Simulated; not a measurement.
Mg in wurtzite BN: two kinds of site compared

Calculated with an electronic-structure code (density functional theory, PAW, plane waves); no spin–orbit coupling unless a column names it. Supercells of about 96 atoms, the single k point (¼, ¼, ¼) without its symmetry partners; each charge state relaxed with PBEsol, HSE06 on those atoms; monopole and alignment terms included (assumed dielectric constant 7). The valence top and gap of the host come from its small cell on a dense mesh, with the band extrema sought between the mesh points, lined up by the mean potential; the HSE06 gap is 6.52 eV. E₀ is the formation energy against the elements with the Fermi level at the valence top. One formula unit forms from the elements with ΔH = -2.56 eV.

```csv
site,change in B atoms,change in N atoms,charge q,E₀ (eV),moment (μB),nearest atoms at the end (Å)
Mg started in the widest void,0,0,+2,6.27,0 (no spin),"N 1.79, N 1.79, N 1.79, B 1.86"
Mg started in the widest void,0,0,+1,10.51,1.0,"N 1.81, N 1.84, B 1.86, N 1.86"
Mg started in the widest void,0,0,0,14.77,0 (no spin),"N 1.80, N 1.85, N 1.86, B 1.86"
Mg started on a B site,-1,0,−1,7.78,0 (no spin),"N 1.82, N 1.82, N 1.82, N 1.84"
```

With Δμ(B) + Δμ(N) = ΔH, both Δμ ≤ 0, a state costs E = E₀ − ΣΔn·Δμ + q·E_F. The potential of Mg shifts all rows alike, so it doesn't bear on the site.

Task: At the B-rich limit (Δμ(B) = 0.00, Δμ(N) = -2.56 eV) with the Fermi level at mid-gap (3.26 eV), which site wins among these states?

Result: Mg started on a B site, q = −1: 4.52 eV; Mg started in the widest void, q = +2: 12.79 eV. The first lies 8.27 eV below the second.

Task: At the N-rich limit (Δμ(B) = -2.56, Δμ(N) = 0.00 eV) with the Fermi level at 0.15 of the gap (0.98 eV), which site wins among these states?

Result: Mg started on a B site, q = −1: 4.24 eV; Mg started in the widest void, q = +2: 8.23 eV. The first lies 3.99 eV below the second.

States whose charge sits in a host band, or whose spin is in doubt, are left out. One k point without its symmetry partners, a small cell and PBEsol atoms leave errors of several tenths of an eV. Sites or charges missing from the table could lie lower, so a margin could be narrower or wider.

Cost: 9 of the runs behind this (HSE06 single point; inputs of 2 to 97 atoms) needed 6.1 s to 12 min of wall time each (median 12 s), on 7 to 8 threads of Arm Neoverse V2, plus one NVIDIA GB200 or GB300 GPU for 8 of the runs. Launch command of the longest: `dft run in.yaml --threads 8 --pin off --max-ram 118750MiB --runs-dir r --events-out ev --progress --plain --backend cuda --devices 0,`. The machines were shared, and the program was a development build.
